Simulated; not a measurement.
All numbers below come from DFT PBE, scalar-relativistic, plane waves, PAW. Cutoff 420 eV, Γ-centred meshes of about 0.25 Å⁻¹ or finer for metals and 0.3 Å⁻¹ for insulators (2π included), Gaussian smearing. Collinear spin where magnetic atoms keep a moment.

Temperature and zero-point effects are left out.

Compare these two cells of NiGe2O3, each relaxed at this level.

A. (no moments)

Space group R-3m:H (No. 166). a = 5.584 Å, b = 5.584 Å, c = 8.480 Å, α = 90.00°, β = 90.00°, γ = 120.00°
```
atom  site  symmetry       x       y       z
  Ni    3b       -3m  0.3333  0.6667  0.1667
  Ge    6c        3m  0.3333  0.6667  0.8614
   O    9e      .2/m  0.0000  0.5000  0.0000
```

B. (ferromagnetic moments up to 1.4 μB)

Space group P4mm (No. 99). a = 3.518 Å, b = 3.518 Å, c = 6.516 Å, α = 90.00°, β = 90.00°, γ = 90.00°
```csv
atom,site,symmetry,x,y,z
Ni,1b,4mm,0.5000,0.5000,0.7316
Ge,1a,4mm,0.0000,0.0000,0.0386
Ge,1a,4mm,0.0000,0.0000,0.4456
O,1b,4mm,0.5000,0.5000,0.0346
O,2c,2mm.,0.5000,0.0000,0.5811
```

Question: Which is lower in energy, and by how much?

Answer: A is lower, by 52 meV/atom. A has space group R-3m (No. 166), 12.7 Å³/atom and no gap on its mesh; B has space group P4mm (No. 99), 13.4 Å³/atom and no gap. Counting O atoms around Ge and Ni (those within 1.25 times the shortest such distance or 1.15 times the sum of covalent radii; the shortest distance is added where it is long for a bond; a slash parts the counts of unlike sites), A has Ni 6, Ge 3 and B has Ni 5, Ge 4/4 from 2.5 Å. Their magnetic states differ too. The denser one is the lower, and pressure would at first widen the difference. Both come from trial cells of a structure search, whose lowest cell (Cm, 12.1 Å³/atom) lies 239 meV/atom below the lower of the two.

No Hubbard U is applied to the open shell of Ni. Another magnetic order may lie lower. Trial moments fell under 0.15 μB along the way in R-3m; another start might hold them. In such compounds a missing gap is often an artefact of a semilocal functional without U, since the open shell pins the Fermi level. Cells relaxed within their symmetry can be saddle points. Some candidate types were left out of the draw beforehand, so a known form may be missing.

Run times: 4 of the runs behind this (PBE cell relaxation; inputs of 6 atoms) took 21 s to 5.8 min of wall time each, on one thread of Intel Xeon 6975P-C (Granite Rapids). Launch command: `dft run input.yaml --threads 1 --pin off --max-ram 2560MiB --backend cpu --events-out ev --progress --plain --runs-dir out`. The hosts were shared with other jobs. The program was a development build.
